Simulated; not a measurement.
Input and command of a calculation (plane waves; scalar-relativistic PAW potentials unless the input names others):

```yaml
crystal:
  lattice:
    - [3.5896664627, 0.0, 0.0]
    - [0.0, 5.076554996, 0.0]
    - [0.0, 0.0, 22.614832494]
  atoms:
    - { symbol: Lu, position: [0.0, 0.5, 0.3319495498] }
    - { symbol: Hg, position: [0.5, 0.0, 0.3323853048] }
    - { symbol: Lu, position: [0.0, 0.0, 0.4443016302] }
    - { symbol: Hg, position: [0.5, 0.5, 0.4436800811] }
    - { symbol: Lu, position: [0.0, 0.5, 0.5556983513] }
    - { symbol: Hg, position: [0.5, 0.0, 0.556319921] }
    - { symbol: Lu, position: [0.0, 0.0, 0.6680504845] }
    - { symbol: Hg, position: [0.5, 0.5, 0.6676146773] }
basis:
  ecutwfc: 420
kpoints:
  mp_grid: { grid: [10, 7, 1] }
hamiltonian:
  xc: pbesol
scf:
  occupations: { method: gaussian, width: 0.1 }
  mixing: { algorithm: anderson, beta: 0.005, ndim: 1 }
  max_iter: 60
output:
  forces: true
  eigenvalues: true
efield:
  axis: 3
  dipole_correction: true
  ramp_width: 0.04
```

```bash
dft run input.yaml --threads 4 --pin off --max-ram 10240MiB --backend cpu --events-out ev --progress --plain --runs-dir out
```

Abridged log:
```
Pseudopotentials: kind: paw
Pseudopotential: Lu, paw, valence charge 25, recommended cutoff 420 eV (normal)
Pseudopotential: Hg, paw, valence charge 20, recommended cutoff 420 eV (normal)
Functional definition: PBEsol
Crystal: 8 atoms, lattice volume = 412.113 Å³
Basis set: ecut = 420 eV, 7973 PW (Γ), exchange–correlation on 48×72×320 points (8 copies of the dense FFT grid, shifted against one another)
Bands: 108, of which v1, the nominal top of the filled ones, is band 90 counted from 1 (89 counted from 0)
Symmetry: 4 space group operations
k-points: 24 of 70
Initial density: superposition of atomic densities (neutral atoms: chi_scale 0, normalization atom), corrected by the library's trained network
Initial wavefunctions: pseudopotential atomic-orbital guess
Functional: x = pbesol(κ = 0.804, μ = 0.12345679), c = pbesol(β = 0.046)
SCF iter   1: F=—  HF=-113119.762769 eV  |F-HF|=—  |Δ(HF+E_count)|=         —  Δρ=2.74e-3  dr2=1.50e-1  ethr=1.77e-3  p=0.000 e·Å  D=3.90e-8 V/Å  ΔV_dip= 0.00 eV  dr2_dipole=3.59e-10  V_vac-E_F(+/−)=3.71/3.71 eV  ⟨swp⟩=7.0  Hψ=12076  notcnv=0  defer=6
efield: sawtooth ramp at fractional position 0.9800 (placed from the atoms, in the widest stretch of the axis that holds none; the zero of the levels goes with the place), width 0.0400; the density the first Hamiltonian is built on has a dipole p = 0.000 e·Å; the dipole correction subtracts the counter field D = 3.90e-8 V/Å, which shifts the + side's vacuum level by  0.00 eV against the − side's; the planar-averaged density in the ramp window peaks in size at 1.0e-5 e/Å³
SCF iter   2: F=—  HF=-113119.756433 eV  |F-HF|=—  |Δ(HF+E_count)|=   6.34e-3  Δρ=2.69e-3  dr2=1.48e-1  ethr=8.31e-5  p=0.000 e·Å  D=4.39e-8 V/Å  ΔV_dip= 0.00 eV  dr2_dipole=5.57e-12  V_vac-E_F(+/−)=3.71/3.71 eV  ⟨swp⟩=2.1  Hψ=5221  notcnv=0  defer=37
SCF iter   3: F=—  HF=-113119.756345 eV  |F-HF|=—  |Δ(HF+E_count)|=   8.82e-5  Δρ=2.68e-3  dr2=1.47e-1  ethr=8.22e-5  p=0.000 e·Å  D=4.38e-8 V/Å  ΔV_dip= 0.00 eV  dr2_dipole=4.76e-15  V_vac-E_F(+/−)=3.71/3.71 eV  ⟨swp⟩=1.0  Hψ=2378  notcnv=0  defer=37
SCF iter   4: F=—  HF=-113119.756204 eV  |F-HF|=—  |Δ(HF+E_count)|=   1.41e-4  Δρ=2.66e-3  dr2=1.46e-1  ethr=8.16e-5  p=0.000 e·Å  D=4.37e-8 V/Å  ΔV_dip= 0.00 eV  dr2_dipole=3.27e-14  V_vac-E_F(+/−)=3.71/3.71 eV  ⟨swp⟩=1.0  Hψ=2378  notcnv=0  defer=37
SCF iter   5: F=—  HF=-113119.756055 eV  |F-HF|=—  |Δ(HF+E_count)|=   1.49e-4  Δρ=2.65e-3  dr2=1.45e-1  ethr=8.10e-5  p=0.000 e·Å  D=4.36e-8 V/Å  ΔV_dip= 0.00 eV  dr2_dipole=1.26e-13  V_vac-E_F(+/−)=3.71/3.71 eV  ⟨swp⟩=1.0  Hψ=2378  notcnv=0  defer=37
SCF iter   6: F=—  HF=-113119.755889 eV  |F-HF|=—  |Δ(HF+E_count)|=   1.66e-4  Δρ=2.63e-3  dr2=1.43e-1  ethr=8.03e-5  p=0.000 e·Å  D=4.36e-8 V/Å  ΔV_dip= 0.00 eV  dr2_dipole=1.72e-14  V_vac-E_F(+/−)=3.71/3.71 eV  ⟨swp⟩=1.0  Hψ=2378  notcnv=0  defer=37
SCF iter   7: F=—  HF=-113119.755735 eV  |F-HF|=—  |Δ(HF+E_count)|=   1.54e-4  Δρ=2.61e-3  dr2=1.42e-1  ethr=7.96e-5  p=0.000 e·Å  D=4.37e-8 V/Å  ΔV_dip= 0.00 eV  dr2_dipole=1.14e-13  V_vac-E_F(+/−)=3.71/3.71 eV  ⟨swp⟩=1.0  Hψ=2378  notcnv=0  defer=37
SCF iter   8: F=—  HF=-113119.755578 eV  |F-HF|=—  |Δ(HF+E_count)|=   1.57e-4  Δρ=2.59e-3  dr2=1.41e-1  ethr=7.89e-5  p=0.000 e·Å  D=4.37e-8 V/Å  ΔV_dip= 0.00 eV  dr2_dipole=8.88e-14  V_vac-E_F(+/−)=3.71/3.71 eV  ⟨swp⟩=1.0  Hψ=2378  notcnv=0  defer=37
   ...
SCF iter  30: F=—  HF=-113119.752680 eV  |F-HF|=—  |Δ(HF+E_count)|=   1.01e-4  Δρ=2.22e-3  dr2=1.17e-1  ethr=6.56e-5  p=0.000 e·Å  D=4.79e-8 V/Å  ΔV_dip= 0.00 eV  dr2_dipole=9.03e-15  V_vac-E_F(+/−)=3.72/3.72 eV  ⟨swp⟩=1.0  Hψ=2378  notcnv=0  defer=37
SCF iter  31: F=—  HF=-113119.752489 eV  |F-HF|=—  |Δ(HF+E_count)|=   1.91e-4  Δρ=2.20e-3  dr2=1.16e-1  ethr=5.56e-7  p=0.000 e·Å  D=4.79e-8 V/Å  ΔV_dip= 0.00 eV  dr2_dipole=7.07e-14  V_vac-E_F(+/−)=3.72/3.72 eV  ⟨swp⟩=7.9  Hψ=11523  notcnv=0
Mixer restart at iter 31: flushing history
iteration 31: the SCF's residuals had fallen too slowly under its mixing. It goes on by minimising its free energy, and can end on another state than longer mixing would; under `scf.algorithm: density_mixing` no SCF does so, but by `scf.convergence.dm_fallback`
SCF iter  32: F=—  HF=-113119.755057 eV  |F-HF|=—  |Δ(HF+E_count)|=   2.57e-3  Δρ=2.42e-3  dr2=5.35e-2  ethr=5.56e-7  p= 0.000 e·Å  D=-1.52e-6 V/Å  ΔV_dip=0.00 eV  dr2_dipole=2.06e-8  V_vac-E_F(+/−)=3.97/3.97 eV  ⟨swp⟩=12.7  Hψ=30321  notcnv=0
SCF iter  33: F=—  HF=-113119.743158 eV  |F-HF|=—  |Δ(HF+E_count)|=   1.19e-2  Δρ=2.74e-4  dr2=4.07e-3  ethr=5.56e-7  p=0.001 e·Å  D=5.13e-4 V/Å  ΔV_dip=-0.01 eV  dr2_dipole=2.33e-3  V_vac-E_F(+/−)=3.86/3.87 eV  ⟨swp⟩=9.6  Hψ=21378  notcnv=0
SCF iter  34: F=—  HF=-113119.742939 eV  |F-HF|=—  |Δ(HF+E_count)|=   2.18e-4  Δρ=3.97e-5  dr2=1.37e-5  ethr=5.56e-7  p= 0.000 e·Å  D=-3.91e-6 V/Å  ΔV_dip=0.00 eV  dr2_dipole=2.80e-9  V_vac-E_F(+/−)=3.87/3.87 eV  ⟨swp⟩=6.4  Hψ=15224  notcnv=0
SCF iter  35: F=—  HF=-113119.742935 eV  |F-HF|=—  |Δ(HF+E_count)|=   3.81e-6  Δρ=6.49e-6  dr2=2.71e-7  ethr=7.61e-9  p= 0.000 e·Å  D=-1.04e-6 V/Å  ΔV_dip=0.00 eV  dr2_dipole=3.15e-10  V_vac-E_F(+/−)=3.86/3.86 eV  ⟨swp⟩=5.6  Hψ=9900  notcnv=0
SCF iter  36: F=-113119.742935 eV  HF=-113119.742935 eV  |F-HF|=9.46e-9  |Δ(HF+E_count)|=   8.64e-8  Δρ=9.57e-7  dr2=4.83e-9  ethr=5.56e-11  p= 0.000 e·Å  D=-1.66e-7 V/Å  ΔV_dip=0.00 eV  dr2_dipole=8.43e-14  V_vac-E_F(+/−)=3.86/3.86 eV  ⟨swp⟩=5.1  Hψ=14052  notcnv=0
SCF iter  37: F=-113119.742935 eV  HF=-113119.742935 eV  |F-HF|=9.46e-9  |Δ(HF+E_count)|=  8.73e-11  Δρ=9.57e-7  dr2=4.83e-9  ethr=2.69e-12  p= 0.000 e·Å  D=-1.65e-7 V/Å  ΔV_dip=0.00 eV  dr2_dipole=8.21e-14  V_vac-E_F(+/−)=3.86/3.86 eV  ⟨swp⟩=4.4  Hψ=14899  notcnv=0
SCF 1 converged in 37 iterations: F = -113119.742935 eV  dr2 = 4.83e-9
SCF converged after 37 iterations
Free energy (F): -113119.742935 eV
Harris-Foulkes:  -113119.742935 eV  (|F-HF|=9.46e-9)
Internal energy: -113119.698963 eV  (E = F + TS)
E sigma→0 (E₀):  -113119.720949 eV
Entropy (-TS):   -0.043972 eV (-5.497 meV/atom)
Fermi energy:    5.583293 eV
Dipole field:    D = 0.000000 V/Å  (p = 0.000000 e·Å, saw-weighted, corrected)
Work function:   Φ+ = 3.8629 eV   Φ− = 3.8629 eV
Levels:          The Fermi level and band energies are counted from a zero that moves with the ramp; work functions are not
--- Forces (eV/Å), atoms counted from 1 ---
  atom   1  Lu     0.00000000     0.00000000    -0.00412234
  atom   2  Hg     0.00000000     0.00000000     0.00508356
  atom   3  Lu     0.00000000     0.00000000    -0.00743106
  atom   4  Hg     0.00000000     0.00000000    -0.01960119
  atom   5  Lu     0.00000000     0.00000000     0.00743181
  atom   6  Hg     0.00000000     0.00000000     0.01960443
  atom   7  Lu     0.00000000     0.00000000     0.00412094
  atom   8  Hg     0.00000000     0.00000000    -0.00508600
```

One setting here is risky: scf.mixing: left out → {"algorithm": "anderson", "beta": 0.005, "ndim": 1} (in general: mixing far too weak). For this cell it did little harm: the run converged in 37 SCF iterations (reference: 10) with the reference's energy to 0.01 meV/atom, largest force 0.020 eV/Å, no gap on the mesh. A reference run of the same geometry without this change converged with largest force 0.020 eV/Å, no gap on the mesh.

Spin-orbit coupling is left out, which matters for the bands of heavy elements. The CsCl structure is a prototype's; whether LuHg takes it wasn't checked.

It took 4.8 min on 4 threads of Arm Neoverse V1, with other jobs on the host, peak memory 2.9 GiB.
